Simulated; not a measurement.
Method: DFT PBE, scalar-relativistic, plane waves, PAW. Cutoff 420 eV, Γ-centred meshes of about 0.25 Å⁻¹ or finer for metals and 0.3 Å⁻¹ for insulators (2π included), Gaussian smearing. No spin polarisation.

These are static total energies at zero pressure.

Compare these two cells of PC2, each relaxed at this level.

1.

```
CELL_PARAMETERS angstrom
-1.24119 3.49989 5.95654
1.24119 -3.49989 5.95654
1.24119 3.49989 -5.95654
ATOMIC_POSITIONS crystal
P 0.14264 0.14264 0.00000
P 0.85736 0.85736 0.00000
C 0.97441 0.76476 0.20965
C 0.02559 0.23524 0.79035
C 0.55511 0.76476 0.79035
C 0.44489 0.23524 0.20965
```

2.

```
CELL_PARAMETERS angstrom
2.31950 -4.08250 0.00000
2.31950 4.08250 0.00000
-1.44468 0.00000 4.01091
ATOMIC_POSITIONS crystal
P 0.76842 0.76842 0.81204
P 0.23158 0.23158 0.18796
C 0.46413 0.83140 0.97875
C 0.53587 0.16859 0.02125
C 0.16859 0.53587 0.02125
C 0.83140 0.46413 0.97875
```

Question: Which is lower in energy, and by how much?

Answer: Cell 1 is lower, by 68 meV/atom. Cell 1 has space group Immm (No. 71), 17.3 Å³/atom and no gap on its mesh; cell 2 has space group C2/m (No. 12), 12.7 Å³/atom and no gap. Cell 1 holds C–C chains (shortest 1.41 Å); cell 2 holds P–P pairs (shortest 2.20 Å) and C–C chains (shortest 1.41 Å). Even the lower one lies +0.37 eV/atom against the reference forms of the elements (uncorrected), so neither is stable at this level. In cell 1, P is surrounded by 2 C at 1.84 Å; around C lie 2 C at 1.41 Å and 1 P at 1.84 Å. In cell 2, P has 2 C at 1.83 Å and 1 P at 2.20 Å; around C lie 2 C at 1.41–1.44 Å and 1 P at 1.83 Å. Both come from trial cells of a structure search.

Weakly bound directions are ill-defined at this level, which has no dispersion term (Immm, C2/m), and this can change margins and order among such cells. Trial moments fell under 0.15 μB along the way in Immm and C2/m; another start might hold them. With atoms moved at random, cell 2 came back. Cell 1 had no clear such test and can be a saddle point.

Wall time of the runs, where recorded: PBE single point (4 runs, 6 atoms), 5.9 to 31 s each on one thread; PBE cell relaxation (2 runs, 6 atoms), 74 s to 3.7 min each on one thread; PBE phonon run, 4.3 min on 3 threads. They ran on Intel Xeon Platinum 8488C (Sapphire Rapids). Launch command of the longest: `dft run input.yaml --threads 3 --pin off --max-ram 7680MiB --backend cpu --events-out ev --progress --plain --runs-dir out`. This isn't a like-for-like benchmark. The hosts were shared, and the program was a development build.
